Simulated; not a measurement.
# Structure search for Sc2Al3As3

Method: DFT PBE, scalar-relativistic, plane waves, PAW. Settings: cutoff 420 eV, Γ-centred meshes spaced at most about 0.3 Å⁻¹, and about 0.25 Å⁻¹ or finer for metals (2π included), Gaussian smearing. No spin polarisation.

The zero of energy is the elements' standard structures at the same level; no fitted shifts are applied.

These are static total energies at zero pressure. Larger cells and other orderings weren't all tried, so the list isn't exhaustive. For metals, differences of a few meV/atom aren't resolved. The reference form of As is held partly by dispersion forces, which this level lacks.

Invented guesses were relaxed alike, and ends that match in structure were merged. ΔE counts from the first row. Coordination counts As atoms around Al and Sc (those within 1.25 times the shortest such distance or 1.15 times the sum of covalent radii, 1.27 where that leaves under three; a plus sign parts nearer from farther groups; the shortest distance is added where it exceeds 1.18 times the sum of covalent radii; a slash parts the counts of unlike sites). The ends were matched against large subsets of the Crystallography Open Database and the Materials Project, so a missing match doesn't prove that a structure is unreported.

```tsv
#	reached from	type and space group	atoms	Å³/atom	coordination	ΔE (meV/atom)	gap on mesh (eV)	in databases
1	a cell proposed by chemical analogy	P-3m1 (No. 164)	8	20.2	Sc 6, Al 3/6 from 3.9 Å	0	0.00	no match
2	Nb2Al3Ga3 type (P-4m2)	P-4m2 (No. 115)	8	18.2	Sc 4+2, Al 4 from 3.0 Å/4+4	124	0.00	no match
3	Nb3Al2Mo3 type (R32)	R32 (No. 155)	8	19.0	Sc 6, Al 4	130	0.00	no match
4	a cell proposed by chemical analogy	P4/mmm (No. 123)	8	19.2	Sc 5, Al 4 from 2.9 Å/6	130	0.00	no match
5	Nd2In3Sn3 type (Pmmm)	Pmmm (No. 47)	8	18.6	Sc 6, Al 4/4 from 2.8 Å	142	0.00	no match
```

The lowest: Space group P-3m1 (No. 164), trigonal, a = 3.768 Å, c = 13.129 Å. Sc is surrounded by 6 As at 2.69–2.79 Å and 1 Al at 3.13 Å; Al on a site of symmetry 3m is surrounded by 3 As at 2.58 Å, 3 Al at 2.86 Å and 1 Sc at 3.13 Å; around Al on a site of symmetry -3m lie 6 Al at 2.86 Å; As on a site of symmetry 3m is surrounded by 3 Al at 2.58 Å and 3 Sc at 2.79 Å; around As on a site of symmetry -3m lie 6 Sc at 2.69 Å. Its energy over the elements is −0.65 eV/atom. A negative formation energy is needed for stability but isn't enough: competing phases decide. An observed structure of this formula, if there is one, may be missing.

Space group P-3m1 (No. 164). a = 3.768 Å, b = 3.768 Å, c = 13.129 Å, α = 90.00°, β = 90.00°, γ = 120.00°
| atom | site | symmetry | x | y | z |
| --- | --- | --- | --- | --- | --- |
| Sc | 2d | 3m. | 0.3333 | 0.6667 | 0.1203 |
| Al | 2d | 3m. | 0.6667 | 0.3333 | 0.6414 |
| Al | 1b | -3m. | 0.0000 | 0.0000 | 0.5000 |
| As | 2d | 3m. | 0.6667 | 0.3333 | 0.2534 |
| As | 1a | -3m. | 0.0000 | 0.0000 | 0.0000 |

The second: Space group P-4m2 (No. 115), tetragonal, a = 3.823 Å, c = 9.951 Å. Sc has 4 As at 2.73 Å, 2 Al at 3.02 Å, 2 As at 3.02 Å and 4 Al at 3.26 Å; around Al on its first site lie 4 Al at 2.70 Å, 4 As at 2.95 Å and 4 Sc at 3.26 Å; around Al on its second site lie 4 As at 2.70 Å, 4 Sc at 3.02 Å and 4 As at 3.33 Å; As on a site of symmetry 2mm has 4 Sc at 2.73 Å, 4 Al at 2.95 Å, 2 Al at 3.33 Å and 2 As at 3.33 Å; 2 more sites not described. Counting As atoms around Al and Sc, the first has Sc 6, Al 3/6 from 3.9 Å and the second has Sc 4+2, Al 4 from 3.0 Å/4+4. Cells relaxed within their symmetry can be saddle points.

```cif
data_structure
_symmetry_space_group_name_H-M 'P-4m2'
_symmetry_Int_Tables_number 115
_cell_length_a 3.8233
_cell_length_b 3.8233
_cell_length_c 9.9509
_cell_angle_alpha 90.000
_cell_angle_beta 90.000
_cell_angle_gamma 90.000
_cell_volume 145.46
loop_
_atom_site_label
_atom_site_type_symbol
_atom_site_symmetry_multiplicity
_atom_site_Wyckoff_symbol
_atom_site_fract_x
_atom_site_fract_y
_atom_site_fract_z
_atom_site_occupancy
Sc1 Sc 2 g 0.50000 0.00000 0.76502 1
Al1 Al 1 d 0.00000 0.00000 0.50000 1
Al2 Al 1 a 0.00000 0.00000 0.00000 1
Al3 Al 1 c 0.50000 0.50000 0.50000 1
As1 As 2 g 0.00000 0.50000 0.72624 1
As2 As 1 b 0.50000 0.50000 0.00000 1
```

Some structure types and database cells were kept out of the candidates from the start, so a known form may be missing.
